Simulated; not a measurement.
**Cl started on an O site next to H started in the widest void in monoclinic HfO2, 97 atoms, charge 0**

Level of theory: DFT, PBEsol, PAW, plane waves.

Command:

```sh
dft run in.yaml --threads 8 --pin off --max-ram 118750MiB --runs-dir r --events-out ev --progress --plain --backend cuda --devices 0, --max-vram 170GiB
```

The input less its lattice and atoms:

```yaml
crystal:
  symmetry: { detect: false }
kpoints:
  mp_grid: { grid: [1, 1, 1], shift: [0.25, 0.25, 0.25] }
hamiltonian:
  xc: pbesol
scf:
  occupations: { method: fermi_dirac, width: 0.01 }
relax:
  f_tol: 0.03
  max_steps: 80
  escape_saddle: false
  adjacent_minimum: "off"
output:
  forces: true
  eigenvalues: true
  populations: true
```

Start:

```
Hf O Cl H
1.0
    10.19203    0.00000   -0.02812
     0.00000   10.35305    0.00000
    -1.73065    0.00000   10.39827
Hf O Cl H
32 63 1 1
Direct
  0.13639 0.02469 0.10574
  0.13618 0.02118 0.60370
  0.13960 0.52143 0.10638
  0.13951 0.52388 0.60567
  0.63925 0.02036 0.10719
  0.64121 0.02240 0.60296
  0.63892 0.52374 0.10299
  0.63837 0.52514 0.60122
  0.36155 0.27166 0.14650
  0.36312 0.27275 0.64377
  0.36082 0.76848 0.14611
  0.36048 0.76958 0.64962
  0.86312 0.27068 0.14927
  0.86146 0.27220 0.64212
  0.86396 0.77070 0.14487
  0.86286 0.76800 0.64761
  0.36096 0.47977 0.39362
  0.36645 0.47835 0.89643
  0.36371 0.97844 0.39718
  0.36243 0.97890 0.89623
  0.86237 0.47922 0.39639
  0.86275 0.48060 0.89314
  0.85774 0.97853 0.39768
  0.86391 0.97682 0.89732
  0.13672 0.22486 0.35198
  0.13617 0.22734 0.85240
  0.13606 0.72731 0.35307
  0.14183 0.72967 0.85549
  0.64166 0.22886 0.35377
  0.63913 0.22604 0.85642
  0.63611 0.73026 0.35294
  0.64051 0.72922 0.85407
  0.03462 0.17154 0.16863
  0.03502 0.17189 0.67210
  0.03726 0.67055 0.17235
  0.03358 0.66760 0.66832
  0.53519 0.16826 0.16618
  0.53469 0.16461 0.67017
  0.53503 0.66753 0.16913
  0.53671 0.67261 0.67108
  0.46328 0.41835 0.07757
  0.46753 0.92003 0.07884
  0.46434 0.92066 0.57864
  0.96199 0.41845 0.08296
  0.96686 0.41861 0.58040
  0.96215 0.92277 0.08156
  0.96543 0.92010 0.57718
  0.46593 0.33365 0.32892
  0.46660 0.33247 0.82944
  0.46517 0.83242 0.32979
  0.46134 0.83128 0.82666
  0.96552 0.32785 0.32874
  0.96419 0.32807 0.82641
  0.96546 0.82770 0.33151
  0.96793 0.82936 0.83171
  0.03695 0.08328 0.42149
  0.03566 0.08307 0.91976
  0.03740 0.57908 0.42148
  0.03612 0.58069 0.92195
  0.53563 0.08169 0.41894
  0.53471 0.08150 0.91692
  0.53450 0.57992 0.41929
  0.53720 0.57941 0.91997
  0.22311 0.37845 0.24037
  0.22593 0.37912 0.73918
  0.22153 0.87712 0.23912
  0.22407 0.87774 0.73973
  0.72312 0.37888 0.23636
  0.72312 0.37866 0.74194
  0.72716 0.88017 0.24169
  0.72358 0.88080 0.73982
  0.27759 0.13004 0.01103
  0.27638 0.12609 0.50750
  0.27418 0.62730 0.01297
  0.27807 0.62924 0.51074
  0.77599 0.12734 0.00893
  0.78090 0.12726 0.51118
  0.77538 0.62845 0.01199
  0.77759 0.63267 0.51061
  0.27640 0.12147 0.25822
  0.27447 0.12491 0.75745
  0.27393 0.62305 0.26101
  0.27584 0.62088 0.76053
  0.77703 0.11854 0.25915
  0.77682 0.12153 0.75785
  0.77913 0.62084 0.26123
  0.77974 0.61856 0.76271
  0.22116 0.37295 0.49018
  0.22521 0.37254 0.99218
  0.22360 0.87272 0.49145
  0.22599 0.87577 0.98980
  0.71878 0.37206 0.48668
  0.72875 0.37403 0.98858
  0.72139 0.87419 0.48829
  0.72415 0.86965 0.99112
  0.46206 0.41462 0.57929
  0.45388 0.51483 0.22792
```

Steps:

| step | energy less the first (eV) | largest force component (eV/Å) |
| --- | --- | --- |
| start | 0.000 | 11.571 |
| 1 | -4.717 | 4.090 |
| 2 | -6.592 | 1.144 |
| 3 | -7.037 | 0.458 |
| 4 | -7.269 | 0.400 |
| 5 | -7.437 | 0.329 |
| 6 | -7.526 | 0.579 |
| 7 | -7.577 | 0.209 |
| 8 | -7.597 | 0.041 |
| 9 | -7.598 | 0.022 |

End:

```
Hf O Cl H
1.0
    10.19203    0.00000   -0.02812
     0.00000   10.35305    0.00000
    -1.73065    0.00000   10.39827
Hf O Cl H
32 63 1 1
Cartesian
  1.2543 0.2537 1.0936
  0.3378 0.1681 6.2734
  1.2856 5.3993 1.1017
  0.4024 5.3856 6.2631
  6.3176 0.2510 1.0735
  5.4694 0.2294 6.2575
  6.3604 5.3940 1.0167
  5.7633 5.5281 6.2625
  3.4516 2.9437 1.5904
  2.4210 2.5873 6.7776
  3.4290 7.9881 1.4972
  2.6077 7.9836 6.6830
  8.5418 2.8111 1.4891
  7.6964 2.8119 6.7014
  8.5368 7.9948 1.4752
  7.7157 8.0397 6.7125
  2.9817 5.0207 3.9107
  2.1784 4.9142 9.2878
  3.0122 10.1316 4.0869
  2.1478 10.1084 9.3402
  8.1313 4.9489 4.0474
  7.2778 4.9634 9.3152
  8.0598 10.1470 4.0712
  7.2405 10.1469 9.3080
  0.7896 2.3492 3.7046
  -0.0659 2.3813 8.9365
  0.7578 7.5794 3.6842
  -0.0236 7.5289 8.8697
  5.8936 2.3751 3.6756
  5.0274 2.3804 8.8651
  5.9039 7.5474 3.6286
  5.0563 7.5724 8.8461
  0.0472 1.7244 1.7848
  -0.7618 1.7609 6.9748
  0.0553 6.9343 1.7545
  -0.7529 6.9404 6.9523
  5.1503 1.7664 1.7922
  4.2978 1.8038 6.8993
  5.1627 6.9004 1.7228
  4.4766 7.0737 6.8731
  4.8080 4.1765 0.6412
  4.5958 9.5241 0.8319
  3.7127 9.5635 6.0317
  9.7058 4.3491 0.8177
  8.8209 4.3710 6.0132
  9.7013 9.5231 0.8004
  8.8036 9.5451 5.9947
  4.0987 3.3351 3.5888
  3.2174 3.2652 8.6571
  4.1599 8.5795 3.4138
  3.3030 8.5806 8.6237
  9.2139 3.3740 3.4337
  8.4027 3.4164 8.6244
  9.2131 8.6081 3.4042
  8.4466 8.6366 8.6006
  -0.3869 0.8068 4.3741
  -1.2273 0.8547 9.5796
  -0.3243 5.9766 4.3440
  -1.1804 6.0150 9.5782
  4.7740 0.7916 4.3349
  3.8934 0.8083 9.5368
  4.7982 5.9806 4.3462
  3.9163 5.9961 9.4684
  1.6368 3.8853 2.5551
  0.9643 3.8960 7.7179
  1.8666 9.1346 2.4913
  1.0316 9.0788 7.6827
  6.9586 3.9278 2.4616
  6.1406 3.9829 7.6660
  6.9383 9.1074 2.4587
  6.1391 9.1408 7.6892
  2.8049 1.3766 0.1237
  1.9059 1.2567 5.2999
  2.8633 6.5066 0.0813
  1.9333 6.5471 5.2479
  7.8910 1.3455 0.0828
  7.0337 1.3674 5.2819
  7.9175 6.5237 0.0498
  7.1599 6.5882 5.2325
  2.3676 1.2742 2.7200
  1.4605 1.1925 7.9284
  2.2865 6.5538 2.6910
  1.5402 6.4135 7.8671
  7.4565 1.2543 2.6756
  6.5889 1.2816 7.8767
  7.4755 6.4260 2.6538
  6.7130 6.4748 7.8815
  1.4771 3.7876 5.1252
  0.5939 3.8758 10.3318
  1.4346 9.0171 5.0922
  0.5763 9.0113 10.2927
  6.5426 3.8868 5.0793
  5.7156 3.8366 10.2453
  6.5155 9.0281 5.0793
  5.6681 9.0252 10.2714
  3.5484 4.6701 6.4204
  3.4678 4.8979 2.0355
```

Self-consistency was reached.

Time: 11 s of wall time on one NVIDIA GB200 with 8 processor threads, on a host shared with other runs; peak host memory 2.1 GiB.

(1) How much energy did the relaxation gain, and which atom moved most?

The one k point has no symmetry partners, which can distort the end along one axis.

Results:

(1) 7.60 eV in 9 steps, from a start with small random displacements (neighbours that lie too close to an added atom are first pushed off); atom 97 (H) moved 0.93 Å, the median atom 0.06 Å (drift of the whole cell removed).
